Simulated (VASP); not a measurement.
Cu3O: single point with VASP

System: Cu₃O (rhenium trioxide prototype, strained and with displaced atoms), 4 atoms in the cell.

VASP input. INCAR
```
ISMEAR = -1
SIGMA = 0.15
ISIF = 2
LSORBIT = .TRUE.
MAGMOM = 0 0 0  0 0 0  0 0 0  0 0 0
LMAXMIX = 4
ISYM = -1
NBANDS = 82
LASPH = .TRUE.
NELM = 200
LREAL = .FALSE.
EDIFF = 1E-7
ALGO = Normal
GGA_COMPAT = .FALSE.
PREC = Accurate
ENCUT = 680
ISTART = 1
ICHARG = 0
NELMIN = 4
```

KPOINTS
```
mesh
0
Gamma
2 2 2
0.5 0.5 0.5
```

POSCAR
```
Cu3O
1.0
     4.089302    0.074626    0.113918
     0.074626    4.152763    0.089044
     0.113918    0.089044    4.354699
O Cu
1 3
Direct
  0.019347 0.426292 0.276072
  0.477950 0.303069 0.320180
  0.993543 0.891378 0.293011
  0.013278 0.341070 0.773386
```

Potentials (PBE.64), in the order of POSCAR: O Cu_pv

The WAVECAR comes from an earlier, cheaper step on the same cell.

Results

| Property | Result |
| --- | --- |
| Pressure | -7.83 GPa |
| Free energy TOTEN | -15.1740 eV |
| Energy (σ→0) | -15.0709 eV |
| Smearing term TS | 51.5 meV/atom |
| Gap on the mesh | none (metallic) |
| Valence electrons | 57 |
| Irreducible k-points | 8 |

| atom | Fx (eV/Å) | Fy (eV/Å) | Fz (eV/Å) |
| --- | --- | --- | --- |
| O1 | -0.403 | -0.046 | -0.283 |
| Cu2 | 0.622 | -0.165 | 0.045 |
| Cu3 | -0.114 | 0.531 | 0.143 |
| Cu4 | -0.105 | -0.320 | 0.096 |

Stress tensor in GPa, compression positive:
```
 -7.37  -0.45  -0.46
 -0.45  -5.97  -0.42
 -0.46  -0.42 -10.15
```

VASP prints the stress at a fixed plane-wave basis, so it holds the Pulay stress of this cutoff.

The k-mesh is coarse, so these values belong to this mesh and can lie far from the converged ones. The elements were drawn onto a prototype; most such cells aren't known phases.

Timing: the VASP run behind this (4 atoms in its input) took 3 min of wall time on one MPI rank (processor not recorded). The command was `vasp_ncl`. The host was shared with other jobs, which can slow a run.
